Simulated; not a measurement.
## Two states of GdHf7O16

```yaml
crystal:
  lattice:
    - [0.00000, 5.05819, 5.05819]
    - [5.05819, 0.00000, 5.05819]
    - [5.05819, 5.05819, 0.00000]
  atoms:
    - { symbol: Gd, position: [0.00000, 0.00000, 0.00000] }
    - { symbol: Hf, position: [0.00000, 0.00000, 0.50000] }
    - { symbol: Hf, position: [0.00000, 0.50000, 0.00000] }
    - { symbol: Hf, position: [0.00000, 0.50000, 0.50000] }
    - { symbol: Hf, position: [0.50000, 0.00000, 0.00000] }
    - { symbol: Hf, position: [0.50000, 0.00000, 0.50000] }
    - { symbol: Hf, position: [0.50000, 0.50000, 0.00000] }
    - { symbol: Hf, position: [0.50000, 0.50000, 0.50000] }
    - { symbol: O, position: [0.12500, 0.12500, 0.12500] }
    - { symbol: O, position: [0.12500, 0.12500, 0.62500] }
    - { symbol: O, position: [0.12500, 0.62500, 0.12500] }
    - { symbol: O, position: [0.12500, 0.62500, 0.62500] }
    - { symbol: O, position: [0.62500, 0.12500, 0.12500] }
    - { symbol: O, position: [0.62500, 0.12500, 0.62500] }
    - { symbol: O, position: [0.62500, 0.62500, 0.12500] }
    - { symbol: O, position: [0.62500, 0.62500, 0.62500] }
    - { symbol: O, position: [0.37500, 0.37500, 0.37500] }
    - { symbol: O, position: [0.37500, 0.37500, 0.87500] }
    - { symbol: O, position: [0.37500, 0.87500, 0.37500] }
    - { symbol: O, position: [0.37500, 0.87500, 0.87500] }
    - { symbol: O, position: [0.87500, 0.37500, 0.37500] }
    - { symbol: O, position: [0.87500, 0.37500, 0.87500] }
    - { symbol: O, position: [0.87500, 0.87500, 0.37500] }
    - { symbol: O, position: [0.87500, 0.87500, 0.87500] }
```

The numbers come from plane-wave PAW DFT: r2SCAN, 500 eV, 3×3×3 Γ-centred k points, fermi-dirac occupations (width 0.0137 eV). Nothing was relaxed. The cell carries a charge of -1 e on a uniform background.

State A: Gd1 down (collinear spin). State B: Gd1 up (collinear spin).

Which state is lower, and how do they differ?

State B is lower by 200.0 meV an atom at zero smearing.

| state | free energy (meV/atom) | largest moment in a small sphere (μB) | net moment (μB/cell) | gap on mesh (eV) | pressure (GPa) | largest force (eV/Å) |
| --- | --- | --- | --- | --- | --- | --- |
| A | 200.0 | 0.91 | 1.00 | 3.16 | n/a | 2.66 |
| B | 0.0 | 6.78 | 7.00 | 3.24 | n/a | 2.72 |

Origin: a cell with a point defect, so it need not be a known compound. Caveats: an odd or shifted mesh can miss the band edges, so this level's true gap may be smaller; atoms or cell far from equilibrium; charged cell with a uniform background; f shells without a U or exact exchange are poorly placed.

Cost: of two timed runs behind this (inputs of 24 atoms), the shorter took 1.9 min of wall time and the longer 2.5 min, on 4 threads (processor not recorded). The program was a development build.
